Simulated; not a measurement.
# GdNi3 (AuCu3-type structure)

Level of theory: DFT, PBE, scalar-relativistic, collinear spin; plane waves to 420 eV with PAW datasets, Γ-centred 8×8×8 mesh, 0.05 eV Gaussian smearing; PAW files: the program's generated set soft_2.

```
CELL_PARAMETERS angstrom
3.87751 0.00000 0.00000
0.00000 3.87751 0.00000
0.00000 0.00000 3.87751
ATOMIC_POSITIONS crystal
Gd 0.00000 0.00000 0.00000
Ni 0.00000 0.50000 0.50000
Ni 0.50000 0.50000 0.00000
Ni 0.50000 0.00000 0.50000
```

The start was a prototype's sites filled with these elements. The Crystallography Open Database lists the compound in space group R-3m, so this is a trial structure.

Magnetic state: ferromagnetic, site spin moments Gd 6.87; Ni 0.13 μB.

The cell is relaxed to zero pressure at this level.

The cell has space group Pm-3m (read at 0.01 Å). In it the stress is 0.01, 0.01, 0.01, 0.00, 0.00, 0.00 GPa and the largest force component 0.000 eV/Å. Each change below starts from this cell, without further relaxation. Stress is in GPa, positive in compression, in the order xx, yy, zz, yz, xz, xy; energies are counted from the cell above and are free energies with the smearing's entropy, which match forces and stress in a metal.

What happens when atom 2 (Ni) is moved by 0.20 Å along y?

The energy changes by 120.6 meV per cell, and the force on it along the shift is -1.208 eV/Å (−F/u = 6.04 eV/Å²). Stress: 0.85, 0.85, 1.25, 0.00, 0.00, 0.00. Spin moments: Gd 6.84; Ni 0.10, 0.11 μB.
```
atom  Fx (eV/Å)      Fy     Fz
 Gd1      0.000   0.858  0.000
 Ni2      0.000  -1.208  0.000
 Ni3      0.000   0.149  0.000
 Ni4      0.000   0.201  0.000
```
In a harmonic crystal the energy would rise by −½F·u = ½ × 6.04 × 0.20² eV = 120.8 meV, which matches.

Without a U the 4f levels of Gd lie too near the Fermi level, so their share of the states there, and what hangs on it, is overstated. Scalar-relativistic only: spin–orbit splittings of the heavy atoms' levels are missing. The run wasn't fully tested for a lower electronic state. Site moments are of spin, integrated over atomic spheres.

Timing: of two timed runs behind this (inputs of 4 atoms), the shorter took 37 s of wall time and the longer 67 s, on 2 threads of Arm Neoverse V2. For example: PBE single point, 67 s. Launch command: `dft run input.yaml --threads 2 --pin off --max-ram 2662MiB --backend cpu --events-out ev --progress --plain --runs-dir out`. The hosts were shared with other jobs. The program was a development build.
